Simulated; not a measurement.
## An added Be started as a split pair with a S atom in rocksalt PbS, 65 atoms, charge 0

All numbers come from an electronic-structure code (PAW, plane waves, no spin–orbit coupling) at the single k point (¼, ¼, ¼) without its symmetry partners. The atoms were relaxed with PBEsol in a fixed cell; other functionals are single points on those atoms unless said otherwise. The valence top and gap of the host come from its small cell on a dense mesh, with the band extrema sought between the mesh points, lined up by the mean potential, PBEsol gap 0.19 eV, HSE06 gap 0.71 eV.

Relaxed structure:

```yaml
crystal:
  lattice:
    - [11.80000, 0.00000, 0.00000]
    - [0.00000, 11.80000, 0.00000]
    - [0.00000, 0.00000, 11.80000]
  atoms:
    - { symbol: S, position: [0.24963, 0.99861, 0.99884] }
    - { symbol: S, position: [0.24855, 0.98786, 0.49903] }
    - { symbol: S, position: [0.24855, 0.49876, 0.98824] }
    - { symbol: S, position: [0.19537, 0.44566, 0.44603] }
    - { symbol: S, position: [0.74949, 0.99971, 0.00003] }
    - { symbol: S, position: [0.74847, 0.99869, 0.50020] }
    - { symbol: S, position: [0.74841, 0.49986, 0.99884] }
    - { symbol: S, position: [0.73765, 0.49878, 0.49903] }
    - { symbol: S, position: [0.99907, 0.24930, 0.99985] }
    - { symbol: S, position: [0.99091, 0.24113, 0.50105] }
    - { symbol: S, position: [0.00000, 0.74964, 0.00014] }
    - { symbol: S, position: [0.00270, 0.74437, 0.50070] }
    - { symbol: S, position: [0.49942, 0.25022, 0.00014] }
    - { symbol: S, position: [0.49416, 0.25293, 0.50069] }
    - { symbol: S, position: [0.49996, 0.75018, 0.00036] }
    - { symbol: S, position: [0.50343, 0.75364, 0.50015] }
    - { symbol: S, position: [0.99901, 0.99975, 0.24949] }
    - { symbol: S, position: [0.00003, 0.99996, 0.74986] }
    - { symbol: S, position: [0.99092, 0.50101, 0.24123] }
    - { symbol: S, position: [0.00291, 0.50052, 0.74433] }
    - { symbol: S, position: [0.49933, 0.99983, 0.25061] }
    - { symbol: S, position: [0.50000, 0.99998, 0.75057] }
    - { symbol: S, position: [0.49397, 0.50043, 0.25332] }
    - { symbol: S, position: [0.50343, 0.49977, 0.75382] }
    - { symbol: S, position: [0.25078, 0.24115, 0.24124] }
    - { symbol: S, position: [0.25030, 0.25314, 0.74433] }
    - { symbol: S, position: [0.25020, 0.74417, 0.25334] }
    - { symbol: S, position: [0.24955, 0.75367, 0.75385] }
    - { symbol: S, position: [0.74953, 0.24925, 0.24950] }
    - { symbol: S, position: [0.74975, 0.25026, 0.74986] }
    - { symbol: S, position: [0.74961, 0.74957, 0.25061] }
    - { symbol: S, position: [0.74977, 0.75023, 0.75057] }
    - { symbol: Pb, position: [0.00146, 0.00311, 0.00288] }
    - { symbol: Pb, position: [0.00042, 0.00044, 0.50175] }
    - { symbol: Pb, position: [0.00026, 0.50199, 0.00015] }
    - { symbol: Pb, position: [0.97799, 0.50504, 0.50466] }
    - { symbol: Pb, position: [0.50267, 0.00311, 0.00282] }
    - { symbol: Pb, position: [0.50407, 0.00348, 0.50190] }
    - { symbol: Pb, position: [0.50388, 0.50221, 0.00302] }
    - { symbol: Pb, position: [0.50178, 0.50823, 0.50770] }
    - { symbol: Pb, position: [0.25178, 0.25047, 0.00014] }
    - { symbol: Pb, position: [0.25482, 0.22825, 0.50461] }
    - { symbol: Pb, position: [0.25202, 0.75408, 0.00301] }
    - { symbol: Pb, position: [0.25803, 0.75210, 0.50770] }
    - { symbol: Pb, position: [0.75290, 0.25166, 0.00289] }
    - { symbol: Pb, position: [0.75022, 0.25061, 0.50175] }
    - { symbol: Pb, position: [0.75291, 0.75289, 0.00284] }
    - { symbol: Pb, position: [0.75327, 0.75429, 0.50190] }
    - { symbol: Pb, position: [0.25177, 0.00022, 0.25022] }
    - { symbol: Pb, position: [0.25204, 0.00337, 0.75401] }
    - { symbol: Pb, position: [0.25451, 0.50469, 0.22843] }
    - { symbol: Pb, position: [0.25781, 0.50802, 0.75186] }
    - { symbol: Pb, position: [0.75286, 0.00306, 0.25142] }
    - { symbol: Pb, position: [0.75292, 0.00313, 0.75266] }
    - { symbol: Pb, position: [0.75003, 0.50196, 0.25025] }
    - { symbol: Pb, position: [0.75315, 0.50224, 0.75402] }
    - { symbol: Pb, position: [0.00455, 0.25477, 0.25447] }
    - { symbol: Pb, position: [0.00333, 0.25354, 0.75036] }
    - { symbol: Pb, position: [0.00328, 0.75063, 0.25316] }
    - { symbol: Pb, position: [0.00265, 0.75302, 0.75263] }
    - { symbol: Pb, position: [0.50042, 0.25346, 0.25315] }
    - { symbol: Pb, position: [0.50279, 0.25286, 0.75263] }
    - { symbol: Pb, position: [0.50264, 0.75283, 0.25256] }
    - { symbol: Pb, position: [0.50357, 0.75378, 0.75346] }
    - { symbol: Be, position: [0.28614, 0.53643, 0.53621] }
```

Chemical potentials μ are those of reference phases of the elements at zero temperature by the same functional (the usual solids, diamond for C, grey Sn, and the molecules H2, N2, O2, F2, Cl2, Br2 and S8).

```
functional  E(defect) − E(host) − Σ nμ + q·E_VBM (eV)  monopole (eV)  alignment (eV)  formation energy at E_F = VBM (eV)  moment (μB)            wall time, shared host
    PBEsol                                       2.56           0.00            0.00                                2.56  0 (no spin)  19 s on NVIDIA H100 (relaxation)
     HSE06                                       2.92           0.00            0.00                                2.92  0 (no spin)               68 s on NVIDIA H100
```

HSE06 one-electron levels near the gap (the ten most localised at most), from the host's valence top:

```tsv
level (eV)	spin	filling	atoms sharing it	element of the atom with most weight
0.10	both	2.00	13.4	Be
```

All elements are taken at their own reference at once; growth conditions shift these energies, within the limits that competing phases set.

One k point and a cell of this size can leave errors of several tenths of an eV in such numbers.
